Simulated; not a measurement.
A crystal relaxed with r2SCAN in a plane-wave code has space group R-3m:H (No. 166) and a = 4.278 Å, c = 22.816 Å.

```tsv
atom	site	x	y	z
Xx	3a	0.0000	0.0000	0.0000
Bi	3b	0.6667	0.3333	0.8333
Se	6c	0.3333	0.6667	0.9055
```

The r2SCAN gap is direct at Γ: 0.45 eV. HSE06 gives a direct gap of 0.58 eV at Γ. The PBE gap is direct at Γ: 0.21 eV. Meshes: r2SCAN 8×8×8, HSE06 6×6×6, PBE 8×8×8.

Question: Which element is Xx?
A. Al
B. Tl
C. In
D. Ga

Answer: B. Xx is Tl: TlBiSe₂, ordered on the rocksalt lattice (R-3m) with 4 atoms a cell. Around Tl lie 6 Se at 3.28 Å; around Bi lie 6 Se at 2.97 Å; around Se lie 3 Bi at 2.97 Å and 3 Tl at 3.28 Å.

All values are calculated for a non-magnetic cell, which may be hypothetical.

Spin-orbit coupling is left out; in compounds of Pb, Bi, Tl or Hg it can lower a gap by up to about 1 eV, split its edges or invert the bands.

Cost: 7 timed runs behind this (inputs of 4 atoms) took 6.7 s to 5.3 min of wall time each (median 25 s), on 4 threads of Arm Neoverse V1. The hosts were shared, so the times are rough. The program was a development build.
